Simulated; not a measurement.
All numbers below come from DFT PBE, scalar-relativistic, plane waves, PAW, and for the lanthanide a 4f-in-core norm-conserving potential. All cells share a 630 eV cutoff and Γ-centred k meshes spaced at most about 0.3 Å⁻¹ (about 0.25 or finer for metals, 2π included). No spin polarisation.

All energies are static (0 K, no zero-point motion).

Compare these two cells of Dy2H, each relaxed at this level.

1.

```
Dy H
1.0
     5.92206    0.00000    0.00000
     0.00000    5.92206    0.00000
     0.00000    0.00000    3.62052
Dy H
4 2
Direct
  0.29583 0.29583 0.00000
  0.70417 0.70417 0.00000
  0.79583 0.20417 0.50000
  0.20417 0.79583 0.50000
  0.00000 0.00000 0.00000
  0.50000 0.50000 0.50000
```

2.

```
Dy H
1.0
     3.61681    0.00000    0.00000
    -1.80840    3.13225    0.00000
     0.00000    0.00000    5.56132
Dy H
2 1
Direct
  0.33333 0.66667 0.24432
  0.66667 0.33333 0.75568
  0.00000 0.00000 0.00000
```

Question: Which is lower in energy, and by how much?

Answer: Cell 2 is lower, by 47 meV/atom. Cell 1 has the anti-rutile type, space group P4_2/mnm (No. 136), 21.2 Å³/atom and no gap on its mesh; cell 2 has the anti-cadmium iodide type, space group P-3m1 (No. 164), 21.0 Å³/atom and no gap. Counting H atoms around Dy (those within 1.25 times the shortest such distance or 1.15 times the sum of covalent radii), cell 1 and cell 2 both have Dy 3. Both come from invented guesses. The lowest form computed isn't among them: it has space group P-4m2 (No. 115), 22.7 Å³/atom and lies 30 meV/atom below the best shown.

With hydrogen, zero-point motion can shift such differences by 10 meV/atom or more. Cells relaxed within their symmetry can be saddle points. Some structure types and database cells were kept out of the candidates from the start, so a known form may be missing.

The lanthanide is trivalent by construction, without f bands, f moments or other valences.
